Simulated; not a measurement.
# MoC: one crystal by all-electron and frozen-core methods

The same cell of MoC is computed with full-potential LAPW, PAW with frozen cores and all-electron PAW on datasets made for the crystal, to set the results side by side.

Program: an electronic-structure code. Level of theory: DFT PBE, scalar-relativistic. These are calculated values, not measurements.

1 further run of the same task is left out (set aside as unsound or not needed).

## (1) Starting point

It takes space group Fm-3m (No. 225, cubic). The conventional cell has a = 4.368 Å, b = 4.368 Å, c = 4.368 Å, α = 90.00°, β = 90.00°, γ = 90.00°. Mo (site symmetry m-3m) is surrounded by 6 C at 2.18 Å. Around C (site symmetry m-3m) lie 6 Mo at 2.18 Å.

As a file:

```
CELL_PARAMETERS angstrom
0.00000 2.18393 2.18393
2.18393 0.00000 2.18393
2.18393 2.18393 0.00000
ATOMIC_POSITIONS crystal
Mo 0.00000 0.00000 0.00000
C 0.50000 0.50000 0.50000
```

The cell was relaxed by PAW from a hypothetical start (rocksalt type); it needn't be the stable phase of this composition.

Atoms are numbered in the order of the input: Mo1, C2.

## (2) Full-potential LAPW

The input, input.yaml:

```yaml
crystal:
  lattice:
    - [0.0, 2.1839327114, 2.1839327114]
    - [2.1839327114, 0.0, 2.1839327114]
    - [2.1839327114, 2.1839327114, 0.0]
  atoms:
    - { symbol: Mo, position: [0.0, 0.0, 0.0] }
    - { symbol: C, position: [0.5, 0.5, 0.5] }
kpoints:
  mp_grid: { grid: [16, 16, 16] }
  band_path:
    path:
      - [0.0, 0.0, 0.0]
      - [0.5, 0.0, 0.5]
      - [0.625, 0.25, 0.625]
      - [0.375, 0.375, 0.75]
      - [0.0, 0.0, 0.0]
      - [0.5, 0.5, 0.5]
      - [0.5, 0.25, 0.75]
      - [0.5, 0.0, 0.5]
    npoints: 8
scf:
  occupations: { method: fermi_dirac, width: 0.08 }
hamiltonian:
  xc: pbe
  pseudopotentials: { kind: all_electron, lapw: { basis_error: 0.00025 } }
output:
  forces: true
  stress: true
  eigenvalues: true
  populations: true
  dos: { projected: true, de: 0.2, e_range: [-14, 8] }
```

The log of the run:

```text
Mo: projections on atomic orbitals take those of the free atom 1s2 2s2 2p6 3s2 3p6 3d10 4s2 4p6 4d5 5s1, of charge +0.00 (hamiltonian.pseudopotentials.projection_atoms)
C: projections on atomic orbitals take those of the free atom 1s2 2s2 2p2, of charge +0.00 (hamiltonian.pseudopotentials.projection_atoms)
LAPW: plane waves up to 9.686 Å⁻¹, error target 2.5e-4 eV per atom; small_component_spin mean_spin; C in spheres of 0.956 Å, 6 of its electrons in bands, Dirac shells []; Mo in spheres of 1.228 Å, 32 of its electrons in bands, Dirac shells []
Engine: dft
Pseudopotentials: kind: all_electron
Pseudopotential: Mo, LAPW, valence charge 32, Koelling and Harmon's equation, gaussian nucleus
Pseudopotential: C, LAPW, valence charge 6, Koelling and Harmon's equation, gaussian nucleus
Functional definition: PBE
  parameter kappa = 0.804
  parameter beta = 0.06672455060314922
  exchange = pbe_x(kappa = kappa, mu = beta*pi^2/3)
  correlation = pbe_c(beta = beta)
Crystal: 2 atoms, lattice volume = 20.833 Å³
Basis set: ecut = 357.4554532326239 eV, 331 PW (Γ), exchange–correlation at level 2
Bands: 23, of which v1, the nominal top of the filled ones, is band 19 counted from 1 (18 counted from 0)
Symmetry: 48 space group operations
Space group: Fm-3m (ITA 225), of the structure as read, at distance tolerance 2.8e-5 Å
k-points: 145 of 4096
Non-local potential: Mo, projectors of the file, none
Non-local potential: C, projectors of the file, none
Initial density: superposition of atomic densities (chi_scale 0.1, normalization cell, long waves kept (reshape's long-wave potential 0.00 eV rms))
Initial wavefunctions: plane waves of lowest kinetic energy (no species holds an atomic orbital)
Functional: x = pbe(κ = 0.804, μ = 0.2195149727645171), c = pbe(β = 0.06672455060314922)
iter 1 solved again at ethr=2.45e-2 eV; its pass at ethr=1.00e-1 eV (dr2=9.32e0 eV) is discarded
SCF iter   1: F=—  HF=-111218.016183 eV  |F-HF|=—  |Δ(HF+E_count)|=         —  Δρ=1.90e-1  dr2=9.32e0  ethr=2.45e-2  ⟨swp⟩=2.0  Hψ=38800  notcnv=0
automatic band count: the SCF goes on with 27 bands, as 23 were too few: the levels above may hold too much charge
preconditioner: auto → Kerker (q_TF=auto, 3.016 Å⁻¹)  [metal: Δε(μ)=0.023 eV  Ē_g=15.028 eV  σ=0.080 eV  W_gap=0.07  n_scr=14 (ndim 8)  ℏωp=25.7 eV  f_vac=0.000  D(μ)=1.10/eV (n_scr^D=14)]
iter 2 solved again at ethr=1.68e-4 eV; its pass at ethr=2.45e-2 eV (dr2=6.39e-2 eV) is discarded
SCF iter   2: F=—  HF=-111214.550120 eV  |F-HF|=—  |Δ(HF+E_count)|=    3.47e0  Δρ=2.94e-2  dr2=6.39e-2  ethr=1.68e-4  ⟨swp⟩=2.1  Hψ=19089  notcnv=0
SCF iter   3: F=—  HF=-111214.425658 eV  |F-HF|=—  |Δ(HF+E_count)|=   1.24e-1  Δρ=3.74e-2  dr2=3.88e-1  ethr=1.68e-4  ⟨swp⟩=3.0  Hψ=12522  notcnv=0
SCF iter   4: F=—  HF=-111214.445260 eV  |F-HF|=—  |Δ(HF+E_count)|=         —  Δρ=1.74e-2  dr2=5.82e-2  ethr=1.68e-4  ⟨swp⟩=2.1  Hψ=11909  notcnv=0
the basis was enlarged: its passes take 273.6 KiB over the memory plan, 1 of 1 planned eigensolver slots
SCF iter   5: F=—  HF=-111214.398504 eV  |F-HF|=—  |Δ(HF+E_count)|=   4.68e-2  Δρ=8.18e-3  dr2=1.22e-2  ethr=1.53e-4  ⟨swp⟩=2.0  Hψ=10217  notcnv=0
SCF iter   6: F=—  HF=-111214.390447 eV  |F-HF|=—  |Δ(HF+E_count)|=   8.06e-3  Δρ=1.16e-3  dr2=3.69e-4  ethr=3.20e-5  ⟨swp⟩=2.0  Hψ=11089  notcnv=0
SCF iter   7: F=—  HF=-111214.390403 eV  |F-HF|=—  |Δ(HF+E_count)|=   4.43e-5  Δρ=3.54e-4  dr2=3.12e-5  ethr=9.71e-7  ⟨swp⟩=2.0  Hψ=10999  notcnv=0
SCF iter   8: F=—  HF=-111214.390401 eV  |F-HF|=—  |Δ(HF+E_count)|=   2.40e-6  Δρ=9.23e-5  dr2=2.07e-6  ethr=8.22e-8  ⟨swp⟩=2.0  Hψ=10994  notcnv=0
SCF iter   9: F=—  HF=-111214.390400 eV  |F-HF|=—  |Δ(HF+E_count)|=   6.04e-7  Δρ=4.89e-5  dr2=6.56e-7  ethr=5.45e-9  ⟨swp⟩=2.0  Hψ=10994  notcnv=0
SCF iter  10: F=-111214.390400 eV  HF=-111214.390400 eV  |F-HF|=8.37e-8  |Δ(HF+E_count)|=   1.74e-7  Δρ=1.45e-5  dr2=5.89e-8  ethr=1.73e-9  ⟨swp⟩=2.0  Hψ=10994  notcnv=0
SCF 1 converged in 10 iterations: F = -111214.390400 eV  dr2 = 5.89e-8
NSCF: frozen V_eff on 57 k-points
SCF converged after 10 iterations
Free energy (F): -111214.390400 eV
Harris-Foulkes:  -111214.390400 eV  (|F-HF|=8.37e-8)
Internal energy: -111214.364181 eV  (E = F + TS)
E sigma→0 (E₀):  -111214.377291 eV
Entropy (-TS):   -0.026218 eV (-13.109 meV/atom)
Fermi energy:    22.149585 eV
--- Per-component energies (eV) ---
  E_band       = -5488.671640
  E_kinetic    = 115210.417942
  E_xc         = -3518.340177
  E_electrostatic = -222906.441947  (all electrons and nuclei)
  E_smearing   = -0.026218  (= −TS)
  E_closure    = 0.000000  (closes the sum)
  E_atoms      = -111194.556048  (free atoms, spherical and without spin; not in F)
  Σ components = -111214.390400   (vs F -111214.390400, Δ=0.00e0)
  Basis errors (estimates in eV, not in F): energy 9.1e-5 per atom: plane waves 8.1e-5 (4.6e-5 summed), levels above the bands 7.2e-92, relativity 1.2e-8, radial functions 1.0e-5, core shells 1.6e-13; eigenvalues (radial functions only) 4.3e-6; not estimated: angular momenta, meshes, grids; target (lapw.basis_error) 2.5e-4; muffin-tin radii C 0.956 Å, Mo 1.228 Å
--- Forces (eV/Å), atoms counted from 1 ---
  atom   1  Mo    -0.00000000    -0.00000000    -0.00000000
  atom   2  C      0.00000000    -0.00000000    -0.00000000
  max |Σ_I F_I| component: 1.51e-30 eV/Å
--- Stress (GPa, compression-positive) ---
       -0.065127       0.000000       0.000000
        0.000000      -0.065127      -0.000000
        0.000000      -0.000000      -0.065127
  P = ⅓ Tr σ = -0.0651 GPa (-0.651 kbar)
--- Band table (eV; the first three rows and the last of 145) ---
  k-point 0: bands = ["-452.0244", "-354.7284", "-354.7284", "-354.7284", "-244.3206", "-196.6171", "-196.6171", "-196.6082", "-196.6082", "-196.6082", "-39.9862", "-13.7802", "-13.7802", "-13.7802", "7.7932", "19.6519", "19.6519", "19.6519", "21.1203", "21.1203", "21.5882", "21.5882", "21.5882", "30.1748", "32.5049", "43.9411", "43.9411"]
  k-point 1: bands = ["-452.0244", "-354.7284", "-354.7284", "-354.7284", "-244.3206", "-196.6171", "-196.6171", "-196.6082", "-196.6082", "-196.6082", "-39.9830", "-13.8071", "-13.7828", "-13.7828", "7.8925", "19.3310", "19.5900", "19.5900", "20.3684", "20.3684", "21.7194", "22.5925", "22.5925", "30.3540", "32.7207", "43.1980", "43.5545"]
  k-point 2: bands = ["-452.0244", "-354.7284", "-354.7284", "-354.7284", "-244.3206", "-196.6171", "-196.6171", "-196.6082", "-196.6082", "-196.6082", "-39.9739", "-13.8833", "-13.7905", "-13.7905", "8.1825", "18.5795", "18.9608", "18.9608", "20.2535", "20.2535", "21.9704", "23.8962", "23.8962", "30.8111", "33.2942", "41.8020", "42.4467"]
  k-point 144: bands = ["-452.0244", "-354.7284", "-354.7284", "-354.7284", "-244.3206", "-196.6171", "-196.6171", "-196.6082", "-196.6082", "-196.6082", "-39.8737", "-14.1996", "-14.1996", "-14.0249", "10.1283", "16.6573", "16.8215", "16.8215", "22.7677", "22.7677", "23.8125", "26.1103", "26.2916", "34.9318", "34.9318", "35.5490", "39.0395"]
--- Löwdin populations: 2 sites ---
  site symbol       q [e]
     0     Mo     41.3072
     1      C      6.6445
  spilling = 0.001006 (of n_electrons = 48.000000)
```

It took 43 s on 1 thread, shared host.

In short: pressure -0.07 GPa; no gap.

At the corners of the path (eV, zero at the Fermi level):

```tsv
point	band 16	band 17	band 18	band 19	band 20	band 21	band 22
Γ	-2.50	-2.50	-2.50	-1.03	-1.03	-0.56	-0.56
X	-5.18	-4.74	-1.86	-1.86	0.47	1.66	1.66
U	-6.07	-5.15	-4.38	-1.14	1.01	2.14	4.41
K	-6.07	-5.15	-4.38	-1.14	1.01	2.14	4.41
Γ	-2.50	-2.50	-2.50	-1.03	-1.03	-0.56	-0.56
L	-8.48	-6.06	-6.06	0.69	0.69	2.43	5.75
W	-5.49	-5.33	-5.33	0.62	0.62	1.66	3.96
X	-5.18	-4.74	-1.86	-1.86	0.47	1.66	1.66
```

States per cell in windows of 1 eV (zero at the Fermi level; grid of 0.20 eV, so sharp peaks spill over the borders):

```tsv
from	to	total	Mo 4d	C 2p
-10	-9	0.00	0.00	0.00
-9	-8	0.03	0.01	0.01
-8	-7	0.45	0.19	0.20
-7	-6	0.92	0.38	0.45
-6	-5	2.60	1.33	1.15
-5	-4	1.38	0.76	0.59
-4	-3	0.49	0.27	0.22
-3	-2	0.34	0.20	0.13
-2	-1	0.72	0.47	0.23
-1	0	0.95	0.74	0.17
0	1	1.70	1.41	0.23
1	2	1.35	1.00	0.29
2	3	1.63	1.02	0.52
3	4	0.57	0.29	0.20
4	5	0.71	0.33	0.21
```

## (3) PAW with frozen cores

input.yaml, as its differences from that of step 2:

```diff
@@ -25,3 +25,3 @@
   xc: pbe
-  pseudopotentials: { kind: all_electron, lapw: { basis_error: 0.00025 } }
+  pseudopotentials: { kind: paw }
 output:
@@ -30,3 +30,5 @@
   eigenvalues: true
+  efg: { contact_densities: true }
   populations: true
+  bader: true
   dos: { projected: true, de: 0.2, e_range: [-14, 8] }
```

The log of the run (excerpt; [...] marks lines left out):

```text
Mo: output.efg is read without spin–orbit coupling, which moves field gradients at and beside such atoms by some per cent and up to a factor of two; PAW files take it under magnetization.noncollinear and magnetization.spin_orbit
[...]
Pseudopotentials: kind: paw
Pseudopotential: Mo, paw, valence charge 14, recommended cutoff 420 eV (normal)
Pseudopotential: C, paw, valence charge 4, recommended cutoff 420 eV (normal)
[... 1 set-up line as earlier in the session ...]
[...]
Crystal: 2 atoms, lattice volume = 20.833 Å³
Basis set: ecut = 420 eV, 411 PW (Γ), exchange–correlation on 48×48×48 points (8 copies of the dense FFT grid, shifted against one another)
Bands: 13, of which v1, the nominal top of the filled ones, is band 9 counted from 1 (8 counted from 0)
[... 2 set-up lines as earlier in the session ...]
k-points: 145 of 4096
[...]
--- PAW observables at the nuclei: V_zz in 10²¹ V/m², potentials from the cell's mean, atoms counted from 1 ---
  atom   1  Mo V_zz =    -0.000000   η = 0.0000   by run symmetry: forbidden
            electrostatic potential = -6360.596390 V   contact ρ = 595252.094414 e/Å³
  atom   2  C  V_zz =    +0.000000   η = 0.0000   by run symmetry: forbidden
            electrostatic potential = -427.332909 V   contact ρ = 869.195900 e/Å³
--- Band table (eV; the first three rows and the last of 145) ---
  k-point 0: bands = ["-41.8257", "-15.6217", "-15.6217", "-15.6217", "5.9490", "17.8116", "17.8116", "17.8116", "19.2816", "19.2816", "19.7514", "19.7514", "19.7514", "28.3095", "30.6612", "42.1040", "42.1040"]
[...]
--- Löwdin populations: 2 sites ---
  site symbol       q [e]
     0     Mo     13.3061
     1      C      4.6413
  spilling = 0.002923 (of n_electrons = 18.000000)
--- Bader charges: 2 sites ---
  site symbol  charge [e]  shift [e]
     0     Mo      1.4556     0.0007
     1      C     -1.4556     0.0007
  estimated error of the sums over rays = 6.1e-4 e
```

It took 15 s on 1 thread, shared host.

This run gives: pressure 0.00 GPa; no gap.

```tsv
atom	Bader charge (e)	basin volume (Å³)
Mo1	+1.46	11.04
C2	-1.46	9.79
```

## (4) All-electron PAW on datasets made for the crystal

input.yaml, as its differences from that of step 3:

```diff
@@ -25,3 +25,3 @@
   xc: pbe
-  pseudopotentials: { kind: paw }
+  pseudopotentials: { kind: all_electron, datasets: crystal }
 output:
@@ -31,4 +31 @@
   efg: { contact_densities: true }
-  populations: true
-  bader: true
-  dos: { projected: true, de: 0.2, e_range: [-14, 8] }
```

The log of the run (excerpt; [...] marks lines left out):

```text
[...]
band count auto-derived: 15 (N_el = 18.0; filled up to band 9; 13 by the electrons, moments and atoms)
Mo: output.efg is read without spin–orbit coupling, which moves field gradients at and beside such atoms by some per cent and up to a factor of two; PAW files take it under magnetization.noncollinear and magnetization.spin_orbit
[...]
[... 1 set-up line as earlier in the session ...]
Pseudopotential: Mo, paw, valence charge 14, recommended cutoff 360 eV (normal), Koelling and Harmon's equation, gaussian nucleus
Pseudopotential: C, paw, valence charge 4, recommended cutoff 360 eV (normal), Koelling and Harmon's equation, gaussian nucleus
[... 1 set-up line as earlier in the session ...]
[...]
Crystal: 2 atoms, lattice volume = 20.833 Å³
Basis set: ecut = 360 eV, 331 PW (Γ), exchange–correlation on 40×40×40 points (8 copies of the dense FFT grid, shifted against one another)
[...]
--- Forces (eV/Å), atoms counted from 1 ---
  atom   1  Mo    -0.00000000     0.00000000    -0.00000000
  atom   2  C      0.00000000    -0.00000000     0.00000000
[...]
--- Stress (GPa, compression-positive) ---
       -0.066988      -0.000000      -0.000000
        0.000000      -0.066988       0.000000
        0.000000       0.000000      -0.066988
  P = ⅓ Tr σ = -0.0670 GPa (-0.670 kbar)
--- PAW observables at the nuclei: V_zz in 10²¹ V/m², potentials from the cell's mean, atoms counted from 1 ---
  atom   1  Mo V_zz =    +0.000000   η = 0.0000   by run symmetry: forbidden
            electrostatic potential = -6360.690125 V   contact ρ = 595306.209614 e/Å³
  atom   2  C  V_zz =    +0.000000   η = 0.0000   by run symmetry: forbidden
            electrostatic potential = -427.359592 V   contact ρ = 869.345697 e/Å³
--- Band table (eV; the first three rows and the last of 145) ---
  k-point 0: bands = ["-39.9859", "-13.7799", "-13.7799", "-13.7799", "7.7931", "19.6521", "19.6521", "19.6521", "21.1204", "21.1204", "21.5880", "21.5880", "21.5880", "30.1747"]
[...]
```

It took 15 s on 1 thread, shared host.

Read from it: pressure -0.07 GPa; no gap.

```tsv
atom	contact density (e/Å³)
Mo1	595306.2
C2	869.3457
```

## (5) The methods compared

| method | pressure (GPa) | SCF cycles, all passes |
| --- | --- | --- |
| LAPW | -0.07 | 10 |
| PAW | 0.00 | 6 |
| crystal datasets | -0.07 | 9 |

## (6) Summary of results

```
           quantity                                             value
           pressure  LAPW -0.07, PAW 0.00, crystal datasets -0.07 GPa
         gap (LAPW)                                              none
Bader charges (PAW)                             Mo1 +1.46, C2 -1.46 e
```

What this shows: The pressure is within half a GPa of zero, so the volume is close to equilibrium at this level. There is no gap at this level; the crystal is a metal here. Mo 4d carries the largest share, 81 %, of the projected states within 0.3 eV of the Fermi level. The projection holds only the free atom's occupied shells (Mo 5s, Mo 4d, C 2s, C 2p in this range). PAW lies +0.06 GPa from LAPW in pressure. The price, with the outputs that each input asks for: 43 s for LAPW against 15 s for PAW, about 2.9 to one.
